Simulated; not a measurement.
**Relaxing MoF4**

Computed with DFT PBE, scalar-relativistic, plane waves, PAW. Cutoff 420 eV, Γ-centred k mesh, Gaussian smearing, collinear spin, first started from parallel moments.

The start puts MoF4 on the sites of a reported SiF4 cell (I-43m, No. 217), with Mo in place of Si, at a guessed volume.

```
CELL_PARAMETERS angstrom
-2.76541 2.76541 2.76541
2.76541 -2.76541 2.76541
2.76541 2.76541 -2.76541
ATOMIC_POSITIONS crystal
Mo 0.00000 0.00000 0.00000
F 0.34400 0.34400 0.34400
F 0.65600 0.00000 0.00000
F 0.00000 0.00000 0.65600
F 0.00000 0.65600 0.00000
```

Steps on the 4×4×4 mesh (5 atoms). 6 of 6 steps are shown, and the free energy counts from the last. Trial steps that were taken back and renewals of the plane-wave basis can be among the rows.

```tsv
step	ΔF (meV/atom)	V (Å³/atom)	P (GPa)	largest force component (eV/Å)
1	932.9	16.92	52.19	7.236
2	50.7	17.32	8.67	1.181
3	14.6	17.64	2.72	0.464
4	6.7	17.69	-0.83	0.027
5	-0.6	16.73	-0.13	0.029
6	0.0	16.73	-0.17	0.029
```

A final relaxation ran on a 8×8×8 mesh. The relaxed crystal, I-43m (No. 217):

Space group I-43m (No. 217). a = 5.391 Å, b = 5.391 Å, c = 5.391 Å, α = 90.00°, β = 90.00°, γ = 90.00°
```csv
atom,site,symmetry,x,y,z
Mo,2a,-43m,0.0000,0.0000,0.0000
F,8c,.3m,0.2014,0.2014,0.2014
```

```
Volume per atom          : 15.67 Å³
Density                  : 3.64 g/cm³
Energy over the elements : -2.220 eV/atom
Gap on the 8×8×8 mesh    : 1.20 eV
Net moment per atom      : 0.40 μB
Largest site moment      : 0.97 μB
```

Formation energies are uncorrected and refer to the elements' standard structures at the same level (F₂ as a molecule).

The final run used a 8×8×8 mesh on its 5-atom cell and 0.02 eV smearing.

A structure relaxed within its symmetry needn't be a true minimum.

Cost: 4 runs of about 3.4 core-minutes in all, on Arm Neoverse V2 (shared hosts).